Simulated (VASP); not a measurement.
**BeS (distorted zincblende): a PBE single-point calculation in VASP**

INCAR

```
LREAL = .FALSE.
IBRION = -1
NELM = 120
ENCUT = 520
LCHARG = .FALSE.
ISMEAR = -1
ISIF = 2
SIGMA = 0.02
LASPH = .TRUE.
GGA = PE
LWAVE = .FALSE.
NBANDS = 11
EDIFF = 1E-7
PREC = Accurate
NSW = 0
```

KPOINTS

```
KPOINTS created by Atomic Simulation Environment
0
Gamma
8 8 8
0 0 0
```

POSCAR

```
Be S
 1.0000000000000000
     0.0824000000000000    2.4256000000000002    2.3858000000000001
     2.5497000000000001    0.0215000000000000    2.4466999999999999
     2.5251000000000001    2.4619000000000000    0.0460000000000000
 Be  S
   1   1
Cartesian
  4.9317596100000003  2.4974359699999997  2.5254662600000000
  1.2409270500000000  1.3596297700000000  1.1834631400000000
```

VASP ran with the recommended PBE PAW datasets (8 valence electrons in the cell).

Command

```
mpirun -np 1 vasp_std
```

From OUTCAR

```
k-points           NKPTS =    260   k-points in BZ     NKDIM =    260   number of bands    NBANDS=     11

   NELECT =       8.0000    total number of electrons

   dimension x,y,z NGX =    28 NGY =   28 NGZ =   28
   dimension x,y,z NGXF=    56 NGYF=   56 NGZF=   56

  energy-cutoff  :      520.00
  volume of cell :       29.05
      direct lattice vectors                 reciprocal lattice vectors
     0.082400000  2.425600000  2.385800000    -0.207306423  0.208625955  0.214200241
     2.549700000  0.021500000  2.446700000     0.198338927 -0.207239350  0.203846358
     2.525100000  2.461900000  0.046000000     0.202517638  0.202450356 -0.212822129

 k-points in reciprocal lattice and weights: KPOINTS created by Atomic Simulation Env
   0.00000000  0.00000000  0.00000000       0.002
   0.12500000 -0.00000000 -0.00000000       0.004
   0.25000000 -0.00000000 -0.00000000       0.004
   0.37500000 -0.00000000 -0.00000000       0.004
   0.50000000 -0.00000000 -0.00000000       0.002
   0.00000000  0.12500000  0.00000000       0.004
   0.12500000  0.12500000 -0.00000000       0.004
   0.25000000  0.12500000 -0.00000000       0.004
   ...

 E-fermi :   4.6875

 k-point     1 :       0.0000    0.0000    0.0000
  band No.  band energies     occupation
      1      -9.6064      2.00000
      2       3.3034      2.00000
      3       4.1778      2.00000
      4       4.3135      2.00000
      5       9.0469      0.00000
      6       9.3400      0.00000
      7      10.1718      0.00000
      8      10.3325      0.00000
      9      16.3958      0.00000
     10      17.1699      0.00000
     11      18.5347      0.00000

 k-point     2 :       0.1250   -0.0000   -0.0000
  band No.  band energies     occupation
      1      -9.4216      2.00000
      2       2.7349      2.00000
      3       3.4840      2.00000
      4       4.0160      2.00000
      5       9.1280      0.00000
      6       9.5895      0.00000
      7      10.4754      0.00000
      8      11.4933      0.00000
      9      15.6417      0.00000
     10      16.2982      0.00000
     11      18.5833      0.00000

 k-point     3 :       0.2500   -0.0000   -0.0000
  band No.  band energies     occupation
      1      -8.9113      2.00000
      2       0.8356      2.00000
      3       2.8745      2.00000
      4       3.6308      2.00000
      5       9.0222      0.00000
      6       9.8980      0.00000
      7      11.2900      0.00000
      8      13.3394      0.00000
      9      15.5257      0.00000
     10      15.8739      0.00000
     11      18.0639      0.00000

 k-point     4 :       0.3750   -0.0000   -0.0000
  band No.  band energies     occupation
      1      -8.2597      2.00000
      2      -0.9189      2.00000
      3       2.4981      2.00000
      4       3.3328      2.00000
      5       8.8486      0.00000
      6       9.8096      0.00000
      7      11.4595      0.00000
      8      14.6384      0.00000
      9      16.8189      0.00000
     10      17.3986      0.00000
     11      18.3529      0.00000

 k-point     5 :       0.5000   -0.0000   -0.0000
  band No.  band energies     occupation
      1      -7.9175      2.00000
      2      -1.6532      2.00000
      3       2.3638      2.00000
      4       3.2267      2.00000
      5       8.7593      0.00000
      6       9.7171      0.00000
      7      11.3752      0.00000
      8      14.9392      0.00000
      9      18.3237      0.00000
     10      19.3564      0.00000
     11      19.4153      0.00000

 k-point     6 :       0.0000    0.1250    0.0000
  band No.  band energies     occupation
      1      -9.4386      2.00000
      2       2.7660      2.00000
      3       3.2955      2.00000
      4       4.1746      2.00000
      5       9.2399      0.00000
      6       9.8820      0.00000
      7      10.6199      0.00000
      8      10.9865      0.00000
      9      15.8067      0.00000
     10      16.5117      0.00000
     11      18.6074      0.00000

 k-point     7 :       0.1250    0.1250   -0.0000
  band No.  band energies     occupation
      1      -9.3676      2.00000
      2       2.6159      2.00000
      3       3.4534      2.00000
      4       3.6166      2.00000
      5       9.0984      0.00000
      6      10.0745      0.00000
      7      10.6915      0.00000
      8      11.4728      0.00000
      9      15.1943      0.00000
     10      16.8242      0.00000
     11      19.2414      0.00000

 k-point     8 :       0.2500    0.1250   -0.0000
  band No.  band energies     occupation
      1      -8.9572      2.00000
      2       1.3415      2.00000
      3       2.5889      2.00000
      4       3.3939      2.00000
      5       8.9801      0.00000
      6      10.3207      0.00000
      7      11.4621      0.00000
      8      12.4476      0.00000
      9      15.1042      0.00000
     10      16.7586      0.00000
     11      19.1934      0.00000

 k-point     9 :       0.3750    0.1250   -0.0000
  band No.  band energies     occupation
      1      -8.3376      2.00000
      2      -0.3746      2.00000
      3       2.1527      2.00000
      4       2.9837      2.00000
      5       8.8931      0.00000
      6      10.5460      0.00000
      7      11.8598      0.00000
      8      12.9355      0.00000
      9      16.6581      0.00000
     10      17.9384      0.00000
     11      18.9183      0.00000

 k-point    10 :       0.5000    0.1250   -0.0000
  band No.  band energies     occupation
      1      -7.8627      2.00000
      2      -1.4143      2.00000
      3       2.0061      2.00000
      4       2.6631      2.00000
      5       8.8293      0.00000
      6      10.4351      0.00000
      7      11.6584      0.00000
      8      14.5936      0.00000
      9      17.1300      0.00000
     10      18.9492      0.00000
     11      20.1808      0.00000

 k-point    11 :      -0.3750    0.1250    0.0000
  band No.  band energies     occupation
      1      -7.9972      2.00000
      2      -1.1307      2.00000
      3       2.0087      2.00000
      4       2.7172      2.00000
      5       9.0211      0.00000
      6      10.3874      0.00000
      7      11.5891      0.00000
      8      14.7486      0.00000
      9      16.5256      0.00000
     10      17.9245      0.00000
     11      20.0656      0.00000

 k-point    12 :      -0.2500    0.1250    0.0000
  band No.  band energies     occupation
      1      -8.5893      2.00000
      2       0.2796      2.00000
      3       2.1828      2.00000
      4       3.1366      2.00000
      5       9.3313      0.00000
      6      10.4210      0.00000
      7      11.5985      0.00000
      8      13.1917      0.00000
      9      14.6876      0.00000
     10      17.9471      0.00000
     11      19.0655      0.00000

 k-point    13 :      -0.1250    0.1250    0.0000
  band No.  band energies     occupation
      1      -9.1533      2.00000
      2       1.9321      2.00000
      3       2.7041      2.00000
      4       3.6884      2.00000
      5       9.4040      0.00000
      6      10.0415      0.00000
      7      11.1381      0.00000
      8      12.0441      0.00000
      9      14.6149      0.00000
     10      16.5510      0.00000
     11      19.4478      0.00000

 k-point    14 :       0.0000    0.2500    0.0000
  band No.  band energies     occupation
      1      -8.9787      2.00000
      2       0.7649      2.00000
      3       2.8353      2.00000
      4       3.8887      2.00000
      5       9.3346      0.00000
      6      10.1143      0.00000
      7      11.2320      0.00000
      8      12.9806      0.00000
      9      15.6068      0.00000
     10      16.3637      0.00000
     11      18.3081      0.00000

 k-point    15 :       0.1250    0.2500    0.0000
  band No.  band energies     occupation
      1      -9.0053      2.00000
      2       1.3895      2.00000
      3       2.5326      2.00000
      4       3.4085      2.00000
      5       9.1253      0.00000
      6      10.9652      0.00000
      7      11.3069      0.00000
      8      12.2494      0.00000
      9      15.0669      0.00000
     10      17.0291      0.00000
     11      19.5162      0.00000

 k-point    16 :       0.2500    0.2500   -0.0000
  band No.  band energies     occupation
      1      -8.7127      2.00000
      2       1.1532      2.00000
      3       2.2461      2.00000
      4       2.5478      2.00000
      5       8.3221      0.00000
      6      10.3766      0.00000
      7      12.5789      0.00000
      8      12.9548      0.00000
      9      15.3267      0.00000
     10      17.7543      0.00000
     11      20.8427      0.00000

 ...

  Total        0.0224706      0.4387286      0.6919666      0.2841766     -0.4342302     -1.2726288
  in kB        1.2392476     24.1957710     38.1617810     15.6722655    -23.9476880    -70.1851538
  external PRESSURE =      21.1989332 kB  Pullay stress =       0.0000000 kB

 POSITION                                       TOTAL-FORCE (eV/Angst)
 -----------------------------------------------------------------------------------
      4.93176      2.49744      2.52547         0.968135      1.263362     -0.878040
      1.24093      1.35963      1.18346        -0.968135     -1.263362      0.878040
 -----------------------------------------------------------------------------------
    total drift:                               -0.000003      0.000003     -0.000011

  FREE ENERGIE OF THE ION-ELECTRON SYSTEM (eV)
  ---------------------------------------------------
  free  energy   TOTEN  =        -9.8430891074 eV

  energy  without entropy=       -9.8430891073  energy(sigma->0) =       -9.84308911
```

| Quantity | Value |
| --- | --- |
| gap between bands v and c on the k mesh | 2.56 eV |
| least direct gap on the k mesh | 4.73 eV |
| pressure | 2.1 GPa |
| largest force | 1.82 eV/Å |

Band v is the last that the valence electrons fill when counted band by band, and c is the next.

The run took about 34 s on one core of a shared host (Intel Xeon 6975P-C) and held 0.21 GiB at most.
